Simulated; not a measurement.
## Trial structures of HoAuCl4: starts and ends

Theory: DFT PBE, scalar-relativistic, plane waves, PAW, and for the lanthanide a 4f-in-core norm-conserving potential. All cells share a 690 eV cutoff and Γ-centred k meshes spaced at most about 0.3 Å⁻¹ (about 0.25 or finer for metals, 2π included). No spin polarisation in the final relaxations.

Each guess was relaxed in cell and atoms at zero pressure, within the symmetry of its start. All energies are static (0 K, no zero-point motion). Coordination counts Cl atoms around Au and Ho (those within 1.25 times the shortest such distance or 1.15 times the sum of covalent radii, 1.27 where that leaves under three; a plus sign parts nearer from farther groups; the shortest distance is added where it exceeds 1.18 times the sum of covalent radii).

```json
{"guess": "1", "made from": "RbAlF4 type", "start group": "P4/mmm", "V start (Å³/atom)": "21.6", "end group": "P4/mmm", "V end (Å³/atom)": "37.7", "coordination at the end": "Ho 6, Au 8+8 from 4.0 Å", "gap on mesh (eV)": "0.13", "E over the lowest end (meV/atom)": "0"}
{"guess": "2", "made from": "PrAlCo4 type", "start group": "P-6m2", "V start (Å³/atom)": "27.7", "end group": "P-6m2", "V end (Å³/atom)": "23.5", "coordination at the end": "Ho 15 from 3.5 Å, Au 6", "gap on mesh (eV)": "0", "E over the lowest end (meV/atom)": "1022"}
{"guess": "3", "made from": "HfZrMo4 type", "start group": "F-43m", "V start (Å³/atom)": "26.7", "end group": "?", "V end (Å³/atom)": "?", "coordination at the end": "?", "gap on mesh (eV)": "?", "E over the lowest end (meV/atom)": "?"}
{"guess": "4", "made from": "random cell", "start group": "P6/mmm", "V start (Å³/atom)": "28.3", "end group": "P6/mmm", "V end (Å³/atom)": "22.0", "coordination at the end": "Ho 12, Au 12 from 3.3 Å", "gap on mesh (eV)": "0", "E over the lowest end (meV/atom)": "477"}
```

Guess 3 as it starts:

```
Ho Au Cl
1.0
     0.00000    4.31044    4.31044
     4.31044    0.00000    4.31044
     4.31044    4.31044    0.00000
Ho Au Cl
1 1 4
Direct
  0.75000 0.75000 0.75000
  0.00000 0.00000 0.00000
  0.87497 0.37501 0.37501
  0.37501 0.37501 0.37501
  0.37501 0.87497 0.37501
  0.37501 0.37501 0.87497
```

**Question.** Predict the end of this guess and its energy over the lowest end.

**Answer.** It ends in space group F-43m (No. 216), with a = 8.105 Å, 22.2 Å³/atom and no gap. It lies 0.92 eV/atom over the lowest end, above guess 4 and below guess 2. Counting Cl atoms around Au and Ho, this end has Ho 12, Au 12 from 3.4 Å and the lowest (guess 1) has Ho 6, Au 8+8 from 4.0 Å.

```
Ho Au Cl
1.0
     0.00000    4.05244    4.05244
     4.05244    0.00000    4.05244
     4.05244    4.05244    0.00000
Ho Au Cl
1 1 4
Direct
  0.75000 0.75000 0.75000
  0.00000 0.00000 0.00000
  0.37486 0.37486 0.37486
  0.87541 0.37486 0.37486
  0.37486 0.37486 0.87541
  0.37486 0.87541 0.37486
```

Energies over the elements count from the elements' standard structures at the same level (Cl₂ as a molecule), with no fitted energy shifts.

**Question.** Is the lowest end bound against the elements?

**Answer.** Yes: its formation energy is −1.050 eV/atom. It lies below the elements, which doesn't yet make it stable against other compounds or structures.

Weakly bound directions are ill-defined at this level, which has no dispersion term (P4/mmm), and this can change margins and order among such cells. Spin–orbit coupling, which can matter for Au, is left out. Kohn–Sham gaps at this level usually fall short of measured ones. Cells relaxed within their symmetry can be saddle points. A lower structure may well exist outside this small set. Some structure types and database cells were kept out of the candidates from the start, so a known form may be missing.

The lanthanide is trivalent by construction, without f bands, f moments or other valences. The reference runs of the other elements, and any phases without the lanthanide, used 420 eV, which shifts energies against them by under 10 meV/atom. The lanthanide's reference is the lowest of its hcp, dhcp and fcc cells.

Timing: 4 of the runs behind this (PBE cell relaxation; inputs of 6 atoms) needed 2.1 to 5.1 min of wall time each, on one thread of Arm Neoverse V1. Launch command: `dft run input.yaml --threads 1 --pin off --max-ram 2560MiB --backend cpu --events-out ev --progress --plain --runs-dir out`. The hosts were shared with other jobs. The program was a development build.
